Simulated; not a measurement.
The guess for NbS₂F was made by a generator: random cell by space group and Wyckoff sites (Amm2, No. 38). Its size is a rough estimate.

```cif
data_structure
_symmetry_space_group_name_H-M 'Amm2'
_symmetry_Int_Tables_number 38
_cell_length_a 3.4028
_cell_length_b 7.4831
_cell_length_c 6.3064
_cell_angle_alpha 90.000
_cell_angle_beta 90.000
_cell_angle_gamma 90.000
_cell_volume 160.58
loop_
_atom_site_label
_atom_site_type_symbol
_atom_site_symmetry_multiplicity
_atom_site_Wyckoff_symbol
_atom_site_fract_x
_atom_site_fract_y
_atom_site_fract_z
_atom_site_occupancy
Nb1 Nb 2 a 0.00000 0.00000 0.06621 1
S1 S 4 d 0.00000 0.15799 0.79731 1
F1 F 2 b 0.50000 0.00000 0.31656 1
```

Computed with an electronic-structure code, DFT PBE, scalar-relativistic, plane waves, PAW. Cutoff 420 eV, Gaussian smearing, Γ-centred meshes. Cell and atoms relax first on a coarse mesh, the cell is then made exact in the group found at 0.06 to 0.08 Å, and last on a converged mesh; the steps can't lower the symmetry of their start. No spin polarisation.

A guess keeps its type if space group and coordination stay and the shape of the cell changes little (axis ratios within about 15 %, angles within 6°); the volume may change.

Problem. Will the relaxed cell still be of the starting type?

Solution. It doesn't keep its type. The symmetry goes from Amm2 (No. 38) to P6/mmm (No. 191). The volume per atom shrinks by 10.8 %, from 20.1 to 17.9 Å³. The shortest distance goes from 2.07 Å (Nb–S) to 2.04 Å (Nb–F). Counting neighbours within 15 % of an atom's shortest distance, the start has F 2, Nb 4, S 2 and the end F 2, Nb 2, S 6. In detail, at the end around Nb lie 2 F at 2.04 Å and 6 S at 2.60 Å; S has 3 Nb at 2.60 Å and 3 S at 2.60 Å; F is surrounded by 2 Nb at 2.04 Å.

```yaml
crystal:
  lattice:
    - [4.49776, 0.00000, 0.00000]
    - [-2.24888, 3.89517, 0.00000]
    - [0.00000, 0.00000, 4.08736]
  atoms:
    - { symbol: Nb, position: [0.00000, 0.00000, 0.00000] }
    - { symbol: S, position: [0.66667, 0.33333, 0.00000] }
    - { symbol: S, position: [0.33333, 0.66667, 0.00000] }
    - { symbol: F, position: [0.00000, 0.00000, 0.50000] }
```

The zero of energy is the elements' standard structures at the same level (F₂ as a molecule); no fitted shifts are applied.

Problem. At what energy does it end?

Solution. −1.23 eV/atom.

The last run used a 12×12×10 mesh (in the run's order of axes) for its 4-atom cell and Gaussian smearing of 0.10 eV. The reference form of S is held partly by dispersion forces, which this level lacks. A structure relaxed within its symmetry needn't be a true minimum. Another cell of the same search, in Cm, lies 111 meV/atom lower, so this cell isn't the stable form at this level.

Wall time of the runs with 4 atoms in the input, where recorded: PBE single point, 4.8 s; PBE cell relaxation (3 runs), 38 to 62 s each. They ran on one thread of Arm Neoverse V1. Launch command: `dft run input.yaml --threads 1 --pin off --max-ram 2560MiB --backend cpu --events-out ev --progress --plain --runs-dir out`. This isn't a like-for-like benchmark. The hosts were shared, so the times are rough. The program was a development build.
